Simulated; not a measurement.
**FeP, a known structure type with other elements, at an estimated volume**

```yaml
crystal:
  lattice:
    - [0.00000, 2.50289, 2.50289]
    - [2.50289, 0.00000, 2.50289]
    - [2.50289, 2.50289, 0.00000]
  atoms:
    - { symbol: Fe, position: [0.00000, 0.00000, 0.00000] }
    - { symbol: P, position: [0.50000, 0.50000, 0.50000] }
```

Level: PBE, collinear spin; 420 eV; 8×8×8 Γ-centred mesh; fermi-dirac occupations (width 0.0649 eV); the program, fixed geometry.

Magnetic state (reached from a saved solution, and it need not be the lowest): Fe1 up.

**Question.** What does the stress say?

**Answer.** The pressure is -13.9 GPa (compression positive), so with the atoms held at these fractions the cell would first shrink.

**Question.** Which element gives electrons and which takes them?

**Answer.** Bader charges in e: Fe +0.70, P -0.70. In the mean Fe gives up most and P takes most.

**Question.** Give the spin moments.

**Answer.** Fe1 +2.74 μB of spin moment in Bader basins; net size 2.72 μB a cell.

**Question.** Metal or insulator?

**Answer.** It is a metal, with about 3.2 states/eV a cell as the mean within 0.25 eV of the Fermi level, mostly Fe d (81 %) and P p (13 %).

Origin: a known structure type with other elements, at an estimated volume, so it need not be a known compound. Caveats: atoms or cell far from equilibrium.

Time and hardware: the run behind this (2 atoms in its input) took 23 s on one thread (processor not recorded). The program was a development build.
